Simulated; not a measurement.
## Run, GeMo3

The input, for the program (plane waves, PAW):

```yaml
crystal:
  lattice:
    - [4.949294, 0.0, 0.0]
    - [0.0, 4.949294, 0.0]
    - [0.0, 0.0, 4.949294]
  atoms:
    - { symbol: Mo, position: [0.25, 0.0, 0.5] }
    - { symbol: Mo, position: [0.5, 0.75, 0.0] }
    - { symbol: Mo, position: [0.75, 0.0, 0.5] }
    - { symbol: Mo, position: [0.5, 0.25, 0.0] }
    - { symbol: Mo, position: [0.0, 0.5, 0.75] }
    - { symbol: Mo, position: [0.0, 0.5, 0.25] }
    - { symbol: Ge, position: [0.0, 0.0, 0.0] }
    - { symbol: Ge, position: [0.5, 0.5, 0.5] }
  symmetry: { tolerance: 0.0003 }
kpoints:
  mp_grid: { grid: [5, 5, 5], shift: [0, 0, 0] }
  band_path:
    path:
      - [0.0, 0.0, 0.0]
      - [0.0, 0.5, 0.0]
      - [0.5, 0.5, 0.0]
      - [0.0, 0.0, 0.0]
      - [0.5, 0.5, 0.5]
      - [0.0, 0.5, 0.0]
      - [0.5, 0.5, 0.5]
      - [0.5, 0.5, 0.0]
    npoints: 8
magnetization:
  spin_polarized: false
scf:
  occupations: { method: methfessel_paxton, width: 0.0658 }
  lower_state_search: "off"
  max_iter: 200
hamiltonian:
  pseudopotentials: { kind: paw }
  xc: r2scan
basis:
  ecutwfc: 500
  fft_grid_basis: typed
output:
  forces: true
  stress: true
  eigenvalues: true
  bader: true
  populations: true
  elf: true
  write_potential: true
  volumetric_format: npy
  dos:
    e_range: [-12, 8]
    de: 0.05
    projected: { site_lists: { Ge: [Ge], Mo: [Mo] } }
checkpoint:
  read: saved_state
```

The saved state is an earlier solution for the same cell, perhaps on another mesh. 

Excerpt of what it printed:

```
Pseudopotentials: kind: paw
Pseudopotential: Mo, paw, valence charge 14, recommended cutoff 500 eV (meta_gga), Mo.paw
Pseudopotential: Ge, paw, valence charge 14, recommended cutoff 500 eV (meta_gga), Ge.paw
Functional definition: r2SCAN
  exchange = r2scan_x(k0 = k0, k1 = k1, a1 = a1)
  correlation = r2scan_c
Crystal: 8 atoms, lattice volume = 121.235 Å³
Basis set: ecut = 500 eV, 3071 PW (Γ), exchange–correlation on 160×160×160 points (64 copies of the dense FFT grid, shifted against one another)
Bands: 68, of which v1, the nominal top of the filled ones, is band 56 counted from 1 (55 counted from 0)
Symmetry: 48 space group operations
Space group: Pm-3n (ITA 223), of the structure as read, at distance tolerance 1.5e-3 Å
k-points: 10 of 125
Initial density: read from a saved state, or passed on in memory by an earlier SCF of this step, an earlier step, the calling program or the single point that the run made first
Functional: x = r2scan, c = r2scan; τ floored in thin density (d = 2e-4 eV/Å³)
SCF iter   1: F=—  Δρ=5.86e-3  dr2=2.94e-2  dr2_τ=3.47e-3
SCF iter   2: F=—  S|Δr|=    0.00e0  Δρ=3.13e-3  dr2=8.63e-3  dr2_τ=3.27e-4
SCF iter   3: F=—  S|Δr|=    0.00e0  Δρ=4.20e-4  dr2=1.11e-4  dr2_τ=8.68e-6
SCF iter   4: F=—  S|Δr|=    0.00e0  Δρ=1.07e-4  dr2=9.93e-6  dr2_τ=7.88e-7
SCF iter   5: F=—  S|Δr|=    0.00e0  Δρ=2.93e-5  dr2=4.39e-7  dr2_τ=1.20e-7
SCF iter   6: F=-38412.7007 eV  S|Δr|=    0.00e0  Δρ=8.79e-6  dr2=4.68e-8  dr2_τ=5.79e-9
Free energy (F): -38412.7007 eV
Harris-Foulkes:  -38412.7007 eV  (|F-HF|=2.80e-8)
Internal energy: -38412.7000 eV  (E = F + TS)
E sigma→0 (E₀):  -38412.7005 eV
Entropy (-TS):   -0.0007 eV (-0.089 meV/atom)
Fermi energy:    20.2019 eV
--- Stress (GPa, compression-positive) ---
       -3.0515       0.0000       0.0000
        0.0000      -3.0515       0.0000
        0.0000       0.0000      -3.0515
  P = ⅓ Tr σ = -3.0515 GPa (-30.515 kbar)
--- Löwdin populations: 8 sites ---
  site symbol       q [e]
     0     Mo     13.8448
     1     Mo     13.8448
     2     Mo     13.8448
     3     Mo     13.8448
     4     Mo     13.8448
     5     Mo     13.8448
     6     Ge     14.2298
     7     Ge     14.2298
  spilling = 0.0042 (of n_electrons = 112.0000)
--- Bader charges: 8 sites ---
  site symbol  charge [e]  shift [e]
     0     Mo      0.2097     0.0000
     1     Mo      0.2097     0.0000
     2     Mo      0.2097     0.0000
     3     Mo      0.2097     0.0000
     4     Mo      0.2097     0.0000
     5     Mo      0.2097     0.0000
     6     Ge     -0.6291     0.0000
     7     Ge     -0.6291     0.0000
```

Absolute energies hang on the potentials; compare differences alone.

Origin: a known structure type with other elements, at an estimated volume, so it need not be a known compound.

The run behind this (8 atoms in its input) took 77 s (wall time) on one thread (processor not recorded). The program was a development build.
